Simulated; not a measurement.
# Thickness series of a Pt/LiF/Al junction, part 2 of 6

Wanted: T(E), the conductance and its decay constant for Pt/LiF/Al. The lower electrode is Pt fcc(111), the upper one Al fcc(111); the barrier is LiF rock salt(111) (F and F faces). In the first transport cell, after relaxation, the nearest pair of electrode and barrier is Pt–F at 2.19 Å, along the normal, at the lower face and Al–F at 1.82 Å, along the normal, at the upper one. All share a net of side 2.878 Å, which strains the lower electrode by +2.5 %, the upper one by +0.8 % and the barrier by +0.0 %, against typed lattice constants near PBE's. The first steps treat the bulk electrodes alone.

PBE DFT, plane waves, PAW files (the session's first sound run).

So far: The starting structure; Layer spacing of the electrode, electrode Pt fcc(111); Layer spacing of the electrode, electrode Al fcc(111).

**4. Relaxing the interfaces**

System of this step: Pt/LiF/Al. The cell holds 17 atoms: 4 Pt, 5 F, 4 Li and 4 Al. Its edges and angles: a = 2.878 Å, b = 2.878 Å, c = 42.925 Å, α = 90.0°, β = 90.0°, γ = 120.0°. Vacuum lies along c.

The starting distances are typed guesses, too rough for a quantity that is exponential in distance. A short slab in vacuum serves: only the barrier and the layers next to it are taken over, and later cells can add or drop layers in the barrier's middle. The dipole correction removes the field that unlike faces would set up across the vacuum.

Input file input.yaml:

```yaml
crystal:
  lattice:
    - [2.878, 0.0, 0.0]
    - [-1.439, 2.4924211121, 0.0]
    - [0.0, 0.0, 42.9249417774]
  atoms:
    - { symbol: Pt, position: [0.0, 0.0, 0.1863718311] }
    - { symbol: Pt, position: [0.33333333, 0.66666667, 0.2388267178] }
    - { symbol: Pt, position: [0.66666667, 0.33333333, 0.2912816044] }
    - { symbol: Pt, position: [0.0, 0.0, 0.343736491] }
    - { symbol: F, position: [0.0, 0.0, 0.3898635192] }
    - { symbol: Li, position: [0.33333333, 0.66666667, 0.417234232] }
    - { symbol: F, position: [0.66666667, 0.33333333, 0.4446049447] }
    - { symbol: Li, position: [0.0, 0.0, 0.4719756574] }
    - { symbol: F, position: [0.33333333, 0.66666667, 0.4993463702] }
    - { symbol: Li, position: [0.66666667, 0.33333333, 0.5267170829] }
    - { symbol: F, position: [0.0, 0.0, 0.5540877956] }
    - { symbol: Li, position: [0.33333333, 0.66666667, 0.5814585083] }
    - { symbol: F, position: [0.66666667, 0.33333333, 0.6088292211] }
    - { symbol: Al, position: [0.66666667, 0.33333333, 0.6514617774] }
    - { symbol: Al, position: [0.0, 0.0, 0.7055172413] }
    - { symbol: Al, position: [0.33333333, 0.66666667, 0.7595727051] }
    - { symbol: Al, position: [0.66666667, 0.33333333, 0.8136281689] }
kpoints:
  mp_grid: { grid: [12, 12, 1] }
scf:
  occupations: { method: fermi_dirac, width: 0.1 }
  max_iter: 150
hamiltonian:
  xc: pbe
efield:
  axis: 3
  dipole_correction: true
relax:
  f_tol: 0.04
  max_steps: 60
output:
  forces: true
```

Command:

```
$ dft run input.yaml --threads 4 --pin off --max-ram 10240MiB --backend cpu --events-out ev --progress --plain --runs-dir out
```

Numbers of over 12 decimals in the logs are rounded to 6 here.

Output:

```text
[...]
Crystal: 17 atoms, lattice volume = 307.909 Å³
Basis set: ecut = 420 eV, 5999 PW (Γ), exchange–correlation on 40×40×576 points (8 copies of the dense FFT grid, shifted against one another)
Bands: 83, of which v1, the nominal top of the filled ones, is band 66 counted from 1 (65 counted from 0)
Symmetry: 6 space group operations
[...]
k-points: 19 of 144 (time reversal used)
[...]
SCF iter   1: F=—  HF=-57113.794119 eV  |F-HF|=—  |Δ(HF+E_count)|=         —  Δρ=1.72e-2  dr2=2.02e1  ethr=1.77e-3  p=0.039 e·Å  D=2.30e-2 V/Å  ΔV_dip=-0.99 eV  dr2_dipole=1.32e0  V_vac-E_F(+/−)=3.95/4.93 eV  ⟨swp⟩=7.6  Hψ=6805  notcnv=0  defer=56
efield: sawtooth ramp at fractional position 0.9500 (placed from the atoms, in the widest stretch of the axis that holds none; the zero of the levels goes with the place), width 0.1000; the density the first Hamiltonian is built on has a dipole p = 0.039 e·Å; the dipole correction subtracts the counter field D = 2.30e-2 V/Å, which shifts the + side's vacuum level by -0.99 eV against the − side's; the planar-averaged density in the ramp window peaks in size at 2.3e-4 e/Å³
[...]
SCF iter   2: F=—  HF=-57113.607719 eV  |F-HF|=—  |Δ(HF+E_count)|=   1.86e-1  Δρ=4.51e-3  dr2=2.93e-1  ethr=1.77e-3  p=0.065 e·Å  D=3.81e-2 V/Å  ΔV_dip=-1.64 eV  dr2_dipole=4.87e-3  V_vac-E_F(+/−)=4.00/5.63 eV  ⟨swp⟩=1.6  Hψ=1877  notcnv=0  defer=100
[...]
SCF iter   8: F=-57113.602384 eV  HF=-57113.602396 eV  |F-HF|=1.22e-5  |Δ(HF+E_count)|=   5.23e-7  Δρ=2.31e-5  dr2=1.26e-5  ethr=3.05e-8  p=0.066 e·Å  D=3.87e-2 V/Å  ΔV_dip=-1.66 eV  dr2_dipole=4.39e-7  V_vac-E_F(+/−)=4.00/5.67 eV  ⟨swp⟩=4.0  Hψ=4396  notcnv=0
SCF 1 converged in 8 iterations: F = -57113.602384 eV  dr2 = 1.26e-5
[...]
relax step   1: F+E_penalty+E_count = -57113.60238354 eV  Δ(F+E_penalty+E_count) = +0.000e0 eV  max|allowed force component| = 2.541e0 eV/Å  Δτ_max = 0.0000 Å  (8 SCF iters, dr2 threshold 4.00e-5 eV, accepted)
[...]
SCF iter   1: F=—  HF=-57113.822986 eV  |F-HF|=—  |Δ(HF+E_count)|=         —  Δρ=1.06e-2  dr2=2.39e0  ethr=1.84e-3  p=0.066 e·Å  D=3.87e-2 V/Å  ΔV_dip=-1.66 eV  dr2_dipole=1.40e0  V_vac-E_F(+/−)=3.98/5.64 eV  ⟨swp⟩=1.0  Hψ=5556  notcnv=0  defer=75
efield: sawtooth ramp at fractional position 0.9500 (handed on by an earlier solve), width 0.1000; the density the first Hamiltonian is built on has a dipole p = 0.066 e·Å; the dipole correction subtracts the counter field D = 3.87e-2 V/Å, which shifts the + side's vacuum level by -1.66 eV against the − side's; the planar-averaged density in the ramp window peaks in size at 3.7e-6 e/Å³
[...]
SCF iter   2: F=—  HF=-57113.778945 eV  |F-HF|=—  |Δ(HF+E_count)|=   4.40e-2  Δρ=4.68e-3  dr2=1.29e-1  ethr=1.83e-3  p=0.069 e·Å  D=4.05e-2 V/Å  ΔV_dip=-1.74 eV  dr2_dipole=2.73e-2  V_vac-E_F(+/−)=3.98/5.72 eV  ⟨swp⟩=2.0  Hψ=1900  notcnv=0  defer=78
[...]
SCF iter   7: F=-57113.762704 eV  HF=-57113.762740 eV  |F-HF|=3.52e-5  |Δ(HF+E_count)|=   1.51e-5  Δρ=6.98e-5  dr2=4.03e-5  ethr=7.63e-8  p=0.063 e·Å  D=3.69e-2 V/Å  ΔV_dip=-1.58 eV  dr2_dipole=7.91e-8  V_vac-E_F(+/−)=4.02/5.60 eV  ⟨swp⟩=3.2  Hψ=5867  notcnv=0
SCF 2 converged in 7 iterations: F = -57113.762704 eV  dr2 = 4.03e-5
relax step   2: F+E_penalty+E_count = -57113.76270449 eV  Δ(F+E_penalty+E_count) = -1.603e-1 eV  max|allowed force component| = 9.970e-1 eV/Å  Δτ_max = 0.1180 Å  (7 SCF iters, dr2 threshold 1.00e-4 eV, accepted)
[...]
SCF iter   7: F=-57113.827301 eV  HF=-57113.827318 eV  |F-HF|=1.71e-5  |Δ(HF+E_count)|=   8.81e-6  Δρ=3.93e-5  dr2=1.90e-5  ethr=4.74e-8  p=0.063 e·Å  D=3.73e-2 V/Å  ΔV_dip=-1.60 eV  dr2_dipole=8.80e-7  V_vac-E_F(+/−)=4.02/5.62 eV  ⟨swp⟩=3.1  Hψ=5706  notcnv=0
SCF 3 converged in 7 iterations: F = -57113.827301 eV  dr2 = 1.90e-5
relax step   3: F+E_penalty+E_count = -57113.82730081 eV  Δ(F+E_penalty+E_count) = -6.460e-2 eV  max|allowed force component| = 2.482e-1 eV/Å  Δτ_max = 0.0701 Å  (7 SCF iters, dr2 threshold 6.21e-5 eV, accepted)
[...]
relax step   4: F+E_penalty+E_count = -57113.85897872 eV  Δ(F+E_penalty+E_count) = -3.168e-2 eV  max|allowed force component| = 3.191e-1 eV/Å  Δτ_max = 0.0465 Å  (8 SCF iters, dr2 threshold 3.85e-6 eV, accepted)
[...]
relax step   5: F+E_penalty+E_count = -57113.87025995 eV  Δ(F+E_penalty+E_count) = -1.128e-2 eV  max|allowed force component| = 2.797e-1 eV/Å  Δτ_max = 0.0371 Å  (7 SCF iters, dr2 threshold 6.36e-6 eV, accepted)
[...]
relax step   6: F+E_penalty+E_count = -57113.87361137 eV  Δ(F+E_penalty+E_count) = -3.351e-3 eV  max|allowed force component| = 1.384e-1 eV/Å  Δτ_max = 0.0264 Å  (5 SCF iters, dr2 threshold 6.01e-5 eV, accepted)
[...]
relax step   7: F+E_penalty+E_count = -57113.87451833 eV  Δ(F+E_penalty+E_count) = -9.070e-4 eV  max|allowed force component| = 2.843e-2 eV/Å  Δτ_max = 0.0088 Å  (6 SCF iters, dr2 threshold 4.69e-6 eV, accepted)
[...]
SCF iter   5: F=-57113.874520 eV  HF=-57113.874520 eV  |F-HF|=2.67e-8  |Δ(HF+E_count)|=   2.64e-8  Δρ=3.78e-6  dr2=5.06e-8  ethr=7.63e-11  p=0.063 e·Å  D=3.68e-2 V/Å  ΔV_dip=-1.58 eV  dr2_dipole=2.71e-9  V_vac-E_F(+/−)=4.04/5.62 eV  ⟨swp⟩=3.0  Hψ=5102  notcnv=0
SCF 8 converged in 5 iterations: F = -57113.874520 eV  dr2 = 5.06e-8
relax step   8: F+E_penalty+E_count = -57113.87451969 eV  Δ(F+E_penalty+E_count) = -1.353e-6 eV  max|allowed force component| = 2.794e-2 eV/Å  Δτ_max = 0.0000 Å  (5 SCF iters, accepted)
SCF converged after 5 iterations
Free energy (F): -57113.874520 eV
[...]
Internal energy: -57113.571945 eV  (E = F + TS)
E sigma→0 (E₀):  -57113.723232 eV
Entropy (-TS):   -0.302575 eV (-17.799 meV/atom)
Fermi energy:    5.705168 eV
Dipole field:    D = 0.036740 V/Å  (p = 0.062517 e·Å, saw-weighted, corrected)
Work function:   Φ+ = 4.0432 eV   Φ− = 5.6203 eV
Levels:          The Fermi level and band energies are counted from a zero that moves with the ramp; work functions are not
[...]
--- Forces (eV/Å), atoms counted from 1 ---
  atom   1  Pt     0.00000000     0.00000000    -0.00015014
  atom   2  Pt     0.00000000     0.00000000     0.01064647
  atom   3  Pt    -0.00000000     0.00000000    -0.02131684
  atom   4  Pt     0.00000000    -0.00000000     0.01364456
  atom   5  F      0.00000000     0.00000000    -0.01264110
  atom   6  Li    -0.00000000     0.00000000    -0.00846694
  atom   7  F      0.00000000     0.00000000     0.02795341
  atom   8  Li     0.00000000     0.00000000     0.00230951
  atom   9  F      0.00000000     0.00000000    -0.00872668
  atom  10  Li     0.00000000     0.00000000     0.01027054
  atom  11  F      0.00000000     0.00000000    -0.01915578
  atom  12  Li     0.00000000     0.00000000     0.00951780
  atom  13  F      0.00000000    -0.00000000    -0.02133049
  atom  14  Al     0.00000000    -0.00000000     0.01970858
  atom  15  Al    -0.00000000    -0.00000000    -0.00225747
  atom  16  Al    -0.00000000     0.00000000    -0.00153521
  atom  17  Al     0.00000000     0.00000000     0.00168815
  max |Σ_I F_I| component: 1.58e-4 eV/Å
--- Relaxed structure (8 steps of the walk, 8 accepted, 0 SCFs on fresh bases) ---
  F+E_penalty+E_count = -57113.87451969 eV   max|allowed force component| = 2.794e-2 eV/Å
  atoms:
    - { symbol: Pt, position: [-9.370778375703275e-18, -6.530723672745153e-18, 0.186795] }
    - { symbol: Pt, position: [0.333333, 0.666667, 0.239112] }
    - { symbol: Pt, position: [0.666667, 0.333333, 0.289916] }
    - { symbol: Pt, position: [-1.4264052053435123e-17, -6.5307236727452744e-18, 0.341601] }
    - { symbol: F, position: [-5.001333229302097e-18, -6.530723672745336e-18, 0.392572] }
    - { symbol: Li, position: [0.333333, 0.666667, 0.414627] }
    - { symbol: F, position: [0.666667, 0.333333, 0.445872] }
    - { symbol: Li, position: [-1.4217054634154002e-17, -6.530723672745397e-18, 0.469864] }
    - { symbol: F, position: [0.333333, 0.666667, 0.500970] }
    - { symbol: Li, position: [0.666667, 0.333333, 0.524917] }
    - { symbol: F, position: [-6.414961445674223e-18, -6.530723672745136e-18, 0.556057] }
    - { symbol: Li, position: [0.333333, 0.666667, 0.580149] }
    - { symbol: F, position: [0.666667, 0.333333, 0.609577] }
    - { symbol: Al, position: [0.666667, 0.333333, 0.651962] }
    - { symbol: Al, position: [-8.479698160992375e-18, -6.530723672745142e-18, 0.706407] }
    - { symbol: Al, position: [0.333333, 0.666667, 0.759991] }
    - { symbol: Al, position: [0.666667, 0.333333, 0.814124] }
```

It took 32 s on 4 threads of Intel Xeon Platinum 8559C (Emerald Rapids), shared host; peak memory 1.1 GiB.

This run has no spin polarisation although its electron count is odd.

Step by step:

| step | energy less that of the first step (eV) | largest force component (eV/Å) |
| --- | --- | --- |
| 1 | 0.0000 | 2.5412 |
| 2 | -0.1603 | 0.9970 |
| 3 | -0.2249 | 0.2482 |
| 4 | -0.2566 | 0.3191 |
| 5 | -0.2679 | 0.2797 |
| 6 | -0.2712 | 0.1384 |
| 7 | -0.2721 | 0.0284 |
| 8 | -0.2721 | 0.0279 |

Forces are held to the 6 operations that the run works with; a distortion that breaks them can't arise in this run.

The atoms that moved most (Å):

| atom | dx | dy | dz | length |
| --- | --- | --- | --- | --- |
| F5 | 0.000 | 0.000 | 0.116 | 0.116 |
| Li6 | 0.000 | 0.000 | -0.112 | 0.112 |
| Pt4 | 0.000 | 0.000 | -0.092 | 0.092 |
| Li8 | 0.000 | 0.000 | -0.091 | 0.091 |
| F11 | 0.000 | 0.000 | 0.085 | 0.085 |
| Li10 | 0.000 | 0.000 | -0.077 | 0.077 |
| F9 | 0.000 | 0.000 | 0.070 | 0.070 |
| Pt3 | 0.000 | 0.000 | -0.059 | 0.059 |

The relaxed structure:

```cif
data_structure
_symmetry_space_group_name_H-M 'P 1'
_symmetry_Int_Tables_number 1
_cell_length_a 2.8780
_cell_length_b 2.8780
_cell_length_c 42.9249
_cell_angle_alpha 90.000
_cell_angle_beta 90.000
_cell_angle_gamma 120.000
_cell_volume 307.91
loop_
_atom_site_label
_atom_site_type_symbol
_atom_site_fract_x
_atom_site_fract_y
_atom_site_fract_z
_atom_site_occupancy
Pt1 Pt 0.00000 0.00000 0.18680 1
Pt2 Pt 0.33333 0.66667 0.23911 1
Pt3 Pt 0.66667 0.33333 0.28992 1
Pt4 Pt 0.00000 0.00000 0.34160 1
F5 F 0.00000 0.00000 0.39257 1
Li6 Li 0.33333 0.66667 0.41463 1
F7 F 0.66667 0.33333 0.44587 1
Li8 Li 0.00000 0.00000 0.46986 1
F9 F 0.33333 0.66667 0.50097 1
Li10 Li 0.66667 0.33333 0.52492 1
F11 F 0.00000 0.00000 0.55606 1
Li12 Li 0.33333 0.66667 0.58015 1
F13 F 0.66667 0.33333 0.60958 1
Al14 Al 0.66667 0.33333 0.65196 1
Al15 Al 0.00000 0.00000 0.70641 1
Al16 Al 0.33333 0.66667 0.75999 1
Al17 Al 0.66667 0.33333 0.81412 1
```

Numbers from this step:

| Quantity | Value |
| --- | --- |
| free energy | -57113.8745 eV |
| Fermi energy | 5.705 eV |
| work function, upper face | 4.043 eV |
| work function, lower face | 5.620 eV |
| dipole moment | 0.06252 e·Å |
| dipole field | 0.03674 V/Å |

The largest force component on a free atom ends at 0.028 eV/Å. The work functions of the outer faces are 5.62 and 4.04 eV.

(Part 2 of 6 ends here.)

[Logs are printed without paths, hosts, clocks, repeated set-up lines and the standing remarks that a program may print on its own settings, such as how far it seeks lower states.]

[Hosts, paths, dates, database ids (printed as entryN), source tags and the programs' standing remarks are cut or masked in the printed files.]
